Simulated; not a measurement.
**K4Ge2As3: reading a single point**

```yaml
crystal:
  lattice:
    - [0.16241, 0.03996, 6.37458]
    - [6.87106, -3.39400, 3.33069]
    - [6.73482, 3.44351, -3.00100]
  atoms:
    - { symbol: K, position: [0.38314, 0.99672, 0.71853] }
    - { symbol: K, position: [0.65584, 0.95781, 0.29850] }
    - { symbol: K, position: [0.20277, 0.68913, 0.02572] }
    - { symbol: K, position: [0.80413, 0.29107, 0.98147] }
    - { symbol: Ge, position: [0.26465, 0.48415, 0.48397] }
    - { symbol: Ge, position: [0.78858, 0.47623, 0.52975] }
    - { symbol: As, position: [0.65639, 0.20890, 0.60333] }
    - { symbol: As, position: [0.25242, 0.40934, 0.81504] }
    - { symbol: As, position: [0.83967, 0.55306, 0.20774] }
```

The numbers come from plane-wave PAW DFT: PBE, no spin polarisation, 420 eV, 4×3×3 (shifted by 0.5, 0, 0.5 steps) k points, fermi-dirac occupations (width 0.0643 eV). Nothing was relaxed.

Task: What do density and ELF say about some of the short contacts?

Result: Ge–As at 2.10 Å: least valence density 0.86 e/Å³ and ELF 0.66 there. K–As at 2.83 Å: least valence density 0.19 e/Å³ and ELF 0.13 there. K–Ge at 3.29 Å: least valence density 0.07 e/Å³ and ELF 0.04 there. These are pseudo-fields; inside the PAW spheres they differ from the all-electron ones.

Task: Where is the largest force?

Result: The largest is on As7: 5.83 eV/Å, components (-3.07, 3.36, 3.64). It makes 175° with the line to a nearest neighbour, Ge5 at 2.10 Å, pointing away from it.

Task: Give the Bader charges.

Result: Bader charges in e: K +0.71 to +0.74, Ge -0.01 to +0.08, As -1.02 to -0.98. In the mean K gives up most and As takes most.

Task: Is it stable against the elements?

Result: -0.12 eV an atom against the elements' usual phases (free molecules for gases, crystals otherwise, with no correction for O₂ or N₂), so it is bound against them; other compounds may still compete. Relaxing would lower it.

Task: What happens at the Fermi level?

Result: It is a metal, with about 4.1 states/eV a cell as the mean within 0.25 eV of the Fermi level, mostly As p (62 %) and Ge p (16 %).

Origin: a cell with a point defect, so it need not be a known compound. Caveats: many states at the Fermi level without spin polarisation, so a magnetic state may lie lower; the k mesh is coarse if the cell is a metal; atoms or cell far from equilibrium.

Time and hardware: the run behind this (9 atoms in its input) took 62 s of wall time on 2 threads (processor not recorded). The program was a development build.
